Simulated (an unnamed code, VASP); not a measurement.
## H10CO5: VASP beside the unnamed code

```
CELL_PARAMETERS angstrom
5.65665 0.00000 0.00000
0.00000 5.65665 0.00000
0.00000 0.00000 5.65665
ATOMIC_POSITIONS crystal
O 0.31553 0.92236 0.97883
O 0.03478 0.64713 0.25937
O 0.29443 0.51851 0.68260
O 0.67443 0.97703 0.27078
O 0.79294 0.33495 0.94013
H 0.28477 0.07940 0.92003
H 0.45298 0.93710 0.08631
H 0.13036 0.74732 0.15508
H 0.96181 0.53013 0.15660
H 0.22808 0.55542 0.52817
H 0.30703 0.66959 0.76376
H 0.74662 0.09370 0.16816
H 0.79302 0.85175 0.28510
H 0.78959 0.63749 0.74669
H 0.75542 0.34855 0.58418
C 0.77905 0.44214 0.75393
```

Alike in both runs: functional r2SCAN; dispersion D3(BJ); k mesh 1 × 1 × 1; occupations fermi-dirac, width 0.05 eV; no spin polarisation.

The unnamed code relaxed the structure, and its values are those at the end. VASP's run is a single point on that final structure, the one shown.

|  | VASP | unnamed code |
| --- | --- | --- |
| version | VASP 6.6.1 | unnamed code |
| potentials or method | VASP PAW PBE potentials, release 64 (O, H, C) | scalar-relativistic, plane waves, PAW |
| plane-wave cutoff (eV) | 520 | 500 |
| valence electrons in the cell | 44 | 44 |

```tsv
	VASP	unnamed code	unnamed code less VASP
rms of the force components (eV/Å)	0.149	0.055	-0.0943
dispersion energy (meV/atom)	-16.7	-16.7	0.00
```

One of these differences is far larger than is usual between the two programs; its cause wasn't traced. The unnamed code warned: «dispersion_damping_borrowed».

Caveats: the standard files for N, O and F lose accuracy on very short bonds; the PAW data sets were made with another functional, which shifts forces and pressure a little (VASP). r2SCAN opens gaps a little over a GGA but as a rule still falls short of measured ones.

Time and hardware:

|  | VASP | unnamed code |
| --- | --- | --- |
| wall time | not given | 136 s |
| run on | 1 core | 1 thread |
| processor | Intel Xeon 6975P-C (Granite Rapids) | Intel Xeon Platinum 8259CL (Skylake/Cascade Lake) |
| launch command | `mpirun -np 1 vasp_gam > vasp.out` | `dft run input.yaml --threads 1 --pin off --max-ram 3072MiB --backend cpu --events-out ev --progress --plain --runs-dir out` |

Each run was timed once on a host shared with other jobs, which can slow it. The unnamed code's time covers its whole relaxation, of 15 steps. The unnamed code was a development build. These times show the scale of the cost.
